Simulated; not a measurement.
**Structure search: one Zr3H candidate**

Theory: DFT PBE, scalar-relativistic, plane waves, PAW. Cutoff 420 eV, Gaussian smearing, Γ-centred meshes. Cell and atoms relax first on a coarse mesh, the cell is then made exact in the group found at 0.06 to 0.08 Å, and last on a converged mesh; the steps can't lower the symmetry of their start. No spin polarisation.

The guess for Zr3H was proposed by analogy with related compounds (P6_3mc, No. 186). Its size is a guess.

Space group P6_3mc (No. 186). a = 3.250 Å, b = 3.250 Å, c = 15.500 Å, α = 90.00°, β = 90.00°, γ = 120.00°
| atom | site | symmetry | x | y | z |
| --- | --- | --- | --- | --- | --- |
| Zr | 2b | 3m. | 0.3333 | 0.6667 | 0.0000 |
| Zr | 2b | 3m. | 0.6667 | 0.3333 | 0.1667 |
| Zr | 2b | 3m. | 0.3333 | 0.6667 | 0.3333 |
| H | 2b | 3m. | 0.3333 | 0.6667 | 0.1250 |

The zero of energy is the elements' standard structures at the same level (H₂ as a molecule); no fitted shifts are applied.

Task: What does it relax into?

Result: The symmetry stays P6_3mc (No. 186). The volume per atom grows by 3.7 %, from 17.7 to 18.4 Å³. The shortest distance goes from 1.94 Å (Zr–H) to 2.05 Å (Zr–H). Conventional cell: a = 3.250 Å, c = 16.074 Å. Zr on its first site has 1 H at 2.06 Å and 12 Zr at 3.17–3.43 Å; around Zr on its second site lie 3 H at 2.05 Å and 12 Zr at 3.21–3.43 Å; around Zr on its third site lie 12 Zr at 3.17–3.25 Å and 1 H at 3.42 Å; around H lie 4 Zr at 2.05–2.06 Å, 6 H at 3.25 Å and 1 Zr at 3.42 Å.

```
Zr H
1.0
     3.25008    0.00000    0.00000
    -1.62504    2.81465    0.00000
     0.00000    0.00000   16.07361
Zr H
6 2
Direct
  0.33333 0.66667 0.99430
  0.66667 0.33333 0.17306
  0.33333 0.66667 0.33524
  0.66667 0.33333 0.49430
  0.33333 0.66667 0.67306
  0.66667 0.33333 0.83524
  0.33333 0.66667 0.12239
  0.66667 0.33333 0.62239
```

Task: Give its energy and gap.

Result: The formation energy is −0.13 eV/atom. The gap on the 12×12×2 mesh of the 8-atom cell is 0 eV (a metal).

The last run used Gaussian smearing of 0.10 eV. With hydrogen, zero-point motion can shift formation energies by some tens of meV/atom. A later test with randomly moved atoms led to a structure 13 meV/atom lower, so this end is a saddle point or a shallow minimum. Another cell of the same search, in Cmc2_1, lies 13 meV/atom lower, so this cell isn't the stable form at this level.

Wall time of the runs with 8 atoms in the input, where recorded: PBE single point, 14 s; PBE cell relaxation (3 runs), 14 s to 2.2 min each. They ran on one thread of Intel Xeon 6975P-C (Granite Rapids). Launch command: `dft run input.yaml --threads 1 --pin off --max-ram 2560MiB --backend cpu --events-out ev --progress --plain --runs-dir out`. This isn't a like-for-like benchmark. The hosts were shared, and the program was a development build.
